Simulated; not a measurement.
The elements of this relaxed trial crystal are hidden behind letters.

```
lattice vectors (Å)
   3.5356    0.0000    0.0000
  -1.7678    3.0619    0.0000
   0.0000    0.0000    9.6796
fractional positions
X 0.6667 0.3333 0.0000
Z 0.6667 0.3333 0.3514
Z 0.6667 0.3333 0.6486
Q 0.0000 0.0000 0.5000
```

Computed with DFT PBE, scalar-relativistic, plane waves, PAW. Plane waves to 420 eV, an 18×18×6 mesh through Γ for the 4-atom cell and 0.10 eV Gaussian smearing; no spin polarisation.

* Space group: P-6m2 (No. 187)
* Conventional cell: a = 3.536 Å, c = 9.680 Å
* Volume per atom: 26.20 Å³
* Density: 5.75 g/cm³
* Energy over the elements: +0.12 eV/atom
* Gap on the 18×18×6 mesh of the 4-atom cell: 0 eV (a metal)

Energies are uncorrected and count from the elements' standard states at the same level.

Question: X is a lanthanide, Z is a d-block element of period 5 and Q is a p-block element of period 2. Which elements are they?

Answer: X = Yb, Z = Y, Q = C, so the formula is YbY2C. Density times volume gives a mean mass of 5.75 × 26.20/1.6605 = 90.7 u per atom, and this set has 90.7 u. Around Yb lie 2 Y at 3.40 Å and 6 Yb at 3.54 Å; Y has 3 C at 2.50 Å, 1 Y at 2.88 Å, 1 Yb at 3.40 Å and 6 Y at 3.54 Å; C is surrounded by 6 Y at 2.50 Å. Other sets within the hints have nearly the same mass, so mass alone doesn't settle it; this one was computed.

The 4f shell of Yb is treated without a Hubbard U. Trial moments died out on the coarse mesh, so the last step has no spin; another magnetic start might hold. Symmetry constrained the relaxation, so the result can be a saddle point.

Wall time of the runs with 4 atoms in the input, where recorded: PBE single point (2 runs), 2.9 to 35 s each; PBE cell relaxation (2 runs), 31 s to 3.5 min each. They ran on one thread of Arm Neoverse V2. Launch command: `dft run input.yaml --threads 1 --pin off --max-ram 2048MiB --backend cpu --events-out ev --progress --plain --runs-dir out`. The times give a sense of scale, and aren't a controlled comparison. The hosts were shared with other jobs. The program was a development build.
